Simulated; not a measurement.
**TeAsI: reading a single point**

```
CELL_PARAMETERS angstrom
7.64821 0.01187 0.01712
0.43159 6.02893 3.98526
-1.18303 -1.02759 3.98055
ATOMIC_POSITIONS crystal
As 0.72022 0.50482 0.62925
As 0.24118 0.47922 0.37145
Te 0.13494 0.25023 0.98492
Te 0.92108 0.73466 0.13629
I 0.64931 0.22277 0.21968
I 0.31159 0.78080 0.78321
```

Method: r2SCAN, no spin polarisation; PAW, plane waves to 500 eV, 3×3×5 (shifted by 0.5, 0.5, 0.5 steps) mesh, gaussian occupations (width 0.021 eV), atoms fixed.

Q: Where is the largest force?

A: The largest is on As1: 2.37 eV/Å, components (2.26, -0.12, 0.73). It makes 106° with the line to a nearest neighbour, I5 at 2.95 Å.

Q: Which orbitals make up the band edges?

A: Within 0.7 eV of the edges, the states project mainly on Te p (44 %) and I p (40 %) below the gap and on As p (46 %) and Te p (38 %) above it.

Q: What is the band gap?

A: The gap on the k mesh is 0.74 eV; the mesh may miss the band edges, so the true gap of this level can be smaller.

Q: Is the cell too large or too small?

A: The pressure is -3.2 GPa (compression positive), so with the atoms held at these fractions the cell would first shrink; the forces are large, so a full relaxation may end otherwise. The principal stresses -5.1, -2.9, -1.4 GPa differ, so its shape would change too.

Origin: a known structure type with other elements, at an estimated volume, so it need not be a known compound. Caveats: an odd or shifted mesh can miss the band edges, so this level's true gap may be smaller; no spin-orbit coupling, which can shift this gap by tenths of an eV; atoms or cell far from equilibrium.

Run time, from a saved density: 75 s on 1 thread of Intel(R) Xeon(R) Platinum 8375C CPU @ 2.90GHz (Ice Lake) (shared host), peak memory 0.97 GiB. The time holds forces, stress, DOS, ELF.
